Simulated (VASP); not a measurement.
Crystal: AlCl.

```
CELL_PARAMETERS angstrom
0.00000 2.84863 2.84863
2.84863 0.00000 2.84863
2.84863 2.84863 0.00000
ATOMIC_POSITIONS crystal
Al 0.50000 0.50000 0.50000
Cl 0.00000 0.00000 0.00000
```

The cell was built by a generator and needn't be a form met in nature.

```yaml
Program: VASP 6.6.1
Task: relaxation of cell and atoms
Functional: SCAN
Potentials_or_basis: VASP PAW PBE potentials, release 64 (Al, Cl)
Cutoff: 600 eV
k_mesh: 8 × 8 × 8
Occupations: fermi-dirac, width 0.05 eV
Spin: no spin polarisation
```

At the start: pressure 4.8 GPa; volume 23.12 Å³/atom.

Task: Where does the relaxation end?

Result: Over 4 steps the energy falls by 55.6 meV/atom and the volume is 27.47 Å³/atom (+18.8 %); space group Fm-3m (No. 225, to 0.05 Å).

The path:
```csv
step,energy change (eV),largest force (eV/Å),pressure (GPa),volume (Å³)
1,0.0000,0.0000,4.75,46.23
2,-0.0905,0.0000,1.72,50.97
3,-0.1105,0.0000,0.26,54.29
4,-0.1111,0.0000,0.03,54.94
```

Final structure:
```xyz
2
Lattice="0.0000 3.0173 3.0173 3.0173 0.0000 3.0173 3.0173 3.0173 0.0000" Properties=species:S:1:pos:R:3 pbc="T T T"
Al    3.0173    3.0173    3.0173
Cl    3.0173    3.0173    6.0347
```

Caveat: the volume moved by over 15 % at a fixed basis, so the end points are rough; the PAW data sets were made with another functional, which shifts forces and pressure a little.

Cost: the SCAN cell relaxation behind this (2 atoms in its input) took 79 s on one MPI rank of Intel Xeon 6975P-C (Granite Rapids). Command: `mpirun -np 1 vasp_std > vasp.out`. The host was shared, so the time is rough.
